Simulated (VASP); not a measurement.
Input of a VASP 6.6.1 run:

The input INCAR:

```
SYSTEM = TiO
ALGO = Normal ; EDIFF = 1E-7
ENCUT = 520 ; GGA = CA
ISIF = 2 ; ISMEAR = 0
ISPIN = 2 ; LASPH = .True.
LCHARG = .False. ; LDAU = .True.
LDAUJ = 0 0 ; LDAUL = 2 -1
LDAUPRINT = 1 ; LDAUTYPE = 2
LDAUU = 4 0 ; LMAXMIX = 4
LORBIT = 11 ; LREAL = .False.
LWAVE = .False. ; MAGMOM = 1 -1 0 0
NELM = 100 ; PREC = Accurate
SIGMA = 0.05
```

File KPOINTS:

```
k-points
0
Gamma
  6 4 6
  0 0 0
```

The input POSCAR:

```
TiO
1.0
    1.5047170700      2.6062464300      0.0000000000
   -4.5141512300      2.6062464300      0.0000000000
    0.0000000000      0.0000000000      2.9370586300
Ti O
2 2
Direct
    0.0000000000      0.0000000000      0.0000000000
    0.5000000000      0.5000000000      0.0000000000
    0.5000000000      0.8333333333      0.5000000000
    0.0000000000      0.3333333333      0.5000000000
```

Potentials or basis: VASP PAW LDA potentials, release 64 (Ti_sv, O).

Run with:

```sh
$ cat potpaw_LDA.64/Ti_sv/POTCAR potpaw_LDA.64/O/POTCAR > POTCAR
$ mpirun -np 1 vasp_std > vasp.out
```

**Question.** Predict the band gap on the k mesh.

**Answer.** None (metal or under the smearing width).

**Question.** Predict the pressure.

**Answer.** -30.9 GPa.

**Question.** Estimate the net moment.

**Answer.** 0.00 μB per cell.

Forces on the atoms (eV/Å):
```
Ti  -0.002  0.001  0.000
Ti  -0.002  0.001  0.000
O    0.002 -0.001  0.000
O    0.002 -0.001  0.000
```

Caveat: the pressure on the cell as given is tens of GPa. The state reached can hang on the start; a lower one may exist.

Time and hardware: the LDA+U single point behind this (4 atoms in its input) took 3.9 min of wall time on one MPI rank of Intel Xeon Platinum 8375C (Ice Lake). The host was shared, so the time is rough.
